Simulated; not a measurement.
All numbers below come from DFT PBE, scalar-relativistic, plane waves, PAW. Settings: cutoff 420 eV, Γ-centred meshes spaced at most about 0.3 Å⁻¹, and about 0.25 Å⁻¹ or finer for metals (2π included), Gaussian smearing. No spin polarisation.

Temperature and zero-point effects are left out.

Compare these two cells of SrScH₆, each relaxed at this level.

1.

```yaml
crystal:
  lattice:
    - [3.65193, 0.00000, 0.00000]
    - [0.00000, 3.62580, 0.00000]
    - [-0.16039, 0.00000, 5.57435]
  atoms:
    - { symbol: Sr, position: [0.04513, 0.50000, 0.94929] }
    - { symbol: Sc, position: [0.52117, 0.00000, 0.45508] }
    - { symbol: H, position: [0.03505, 0.00000, 0.62274] }
    - { symbol: H, position: [0.53446, 0.00000, 0.82957] }
    - { symbol: H, position: [0.48971, 0.50000, 0.63029] }
    - { symbol: H, position: [0.04847, 0.00000, 0.23387] }
    - { symbol: H, position: [0.56645, 0.50000, 0.24276] }
    - { symbol: H, position: [0.25955, 0.50000, 0.53638] }
```

2.

```yaml
crystal:
  lattice:
    - [4.15179, 0.00000, 0.00000]
    - [0.00000, 4.15179, 0.00000]
    - [0.00000, 0.00000, 4.15179]
  atoms:
    - { symbol: Sr, position: [0.00000, 0.00000, 0.00000] }
    - { symbol: Sc, position: [0.50000, 0.50000, 0.50000] }
    - { symbol: H, position: [0.00000, 0.50000, 0.70503] }
    - { symbol: H, position: [0.50000, 0.29497, 0.00000] }
    - { symbol: H, position: [0.70503, 0.00000, 0.50000] }
    - { symbol: H, position: [0.00000, 0.50000, 0.29497] }
    - { symbol: H, position: [0.50000, 0.70503, 0.00000] }
    - { symbol: H, position: [0.29497, 0.00000, 0.50000] }
```

Question: Which form is favoured at zero pressure, and by what margin per atom?

Answer: Cell 1 is lower, by 223 meV/atom. Cell 1 has space group Pm (No. 6), 9.2 Å³/atom and no gap on its mesh; cell 2 has space group Pm-3 (No. 200), 8.9 Å³/atom and no gap. Counting H atoms around Sc and Sr (those within 1.25 times the shortest such distance or 1.15 times the sum of covalent radii), cell 1 has Sr 13, Sc 11 and cell 2 has Sr 12, Sc 12. The lower one is the more open, so pressure narrows the difference. Origin: cell 1, invented, then shaken at random and relaxed again; cell 2, invented. Shaken at random and relaxed again, cell 2 falls into cell 1, 223 meV/atom lower, so it is a saddle point or a shallow minimum.

With hydrogen, zero-point motion can shift such differences by 10 meV/atom or more. Cells without such a test can be saddle points.
